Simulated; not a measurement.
Computed with an electronic-structure code, DFT PBE, scalar-relativistic, plane waves, PAW. Settings: cutoff 420 eV, Γ-centred meshes spaced at most about 0.3 Å⁻¹ (2π included), Gaussian smearing. No spin polarisation.

Each guess is relaxed in cell and atoms at zero pressure, on a coarse mesh first where it starts far from rest and then on a converged one. The steps can't lower the symmetry of the start, but it can rise. Energies are static (0 K, no zero-point motion).

Two unrelaxed guesses for Sc₃Al₂N₅:

A.

```cif
data_structure
_symmetry_space_group_name_H-M 'I4/mmm'
_symmetry_Int_Tables_number 139
_cell_length_a 3.3923
_cell_length_b 3.3923
_cell_length_c 23.9875
_cell_angle_alpha 90.000
_cell_angle_beta 90.000
_cell_angle_gamma 90.000
_cell_volume 276.05
loop_
_atom_site_label
_atom_site_type_symbol
_atom_site_symmetry_multiplicity
_atom_site_Wyckoff_symbol
_atom_site_fract_x
_atom_site_fract_y
_atom_site_fract_z
_atom_site_occupancy
Sc1 Sc 4 e 0.00000 0.00000 0.20000 1
Sc2 Sc 2 a 0.00000 0.00000 0.00000 1
Al1 Al 4 e 0.50000 0.50000 0.10000 1
N1 N 4 e 0.50000 0.50000 0.20000 1
N2 N 4 e 0.50000 0.50000 0.40000 1
N3 N 2 b 0.50000 0.50000 0.00000 1
```

B.

```cif
data_structure
_symmetry_space_group_name_H-M 'I4/mmm'
_symmetry_Int_Tables_number 139
_cell_length_a 3.3923
_cell_length_b 3.3923
_cell_length_c 23.9875
_cell_angle_alpha 90.000
_cell_angle_beta 90.000
_cell_angle_gamma 90.000
_cell_volume 276.05
loop_
_atom_site_label
_atom_site_type_symbol
_atom_site_symmetry_multiplicity
_atom_site_Wyckoff_symbol
_atom_site_fract_x
_atom_site_fract_y
_atom_site_fract_z
_atom_site_occupancy
Sc1 Sc 4 e 0.50000 0.50000 0.40000 1
Sc2 Sc 2 b 0.50000 0.50000 0.00000 1
Al1 Al 4 e 0.50000 0.50000 0.20000 1
N1 N 2 a 0.00000 0.00000 0.00000 1
N2 N 4 e 0.50000 0.50000 0.10000 1
N3 N 4 e 0.00000 0.00000 0.20000 1
```

Question: Which guess leads to the lower structure, and by how much?

Answer: B ends lower, by 61 meV/atom. A: I4/mmm at 13.8 Å³/atom → I4/mmm at 10.4 Å³/atom; B: I4/mmm at 13.8 Å³/atom → I4/mmm at 10.4 Å³/atom. Counting N atoms around Al and Sc (those within 1.25 times the shortest such distance or 1.15 times the sum of covalent radii, 1.27 where that leaves under three), the end of A and the end of B both have Sc 6, Al 6. End of A. Conventional cell: a = 3.100 Å, c = 21.747 Å. Around Sc on a site of symmetry 4mm lie 5 N at 2.13–2.19 Å, 1 N at 2.34 Å, 4 Al at 3.06 Å and 8 Sc at 3.10–3.18 Å; Al is surrounded by 6 N at 2.10–2.19 Å and 8 Sc at 3.06–3.07 Å; N on a site of symmetry 4mm is surrounded by 1 Al at 2.10 Å, 4 Sc at 2.19 Å and 1 Sc at 2.34 Å; 3 more sites not described. End of B. Conventional cell: a = 3.118 Å, c = 21.436 Å. Sc on a site of symmetry 4mm is surrounded by 6 N at 2.13–2.29 Å, 4 Al at 3.02 Å and 8 Sc at 3.12–3.18 Å; around Al lie 1 N at 1.93 Å, 1 N at 2.06 Å, 4 N at 2.21 Å, 8 Al at 2.97–3.12 Å and 4 Sc at 3.02 Å; around N on a site of symmetry 4/mmm lie 6 Sc at 2.20–2.29 Å; 3 more sites not described.

Ends held by symmetry can be saddle points. Neither end is the lowest form computed: that has Sc and Al ordered on rock salt sites, space group R-3m (No. 166) and lies 8 meV/atom below the better end. Some structure types and database cells were kept out of the candidates from the start, so a known form may be missing.
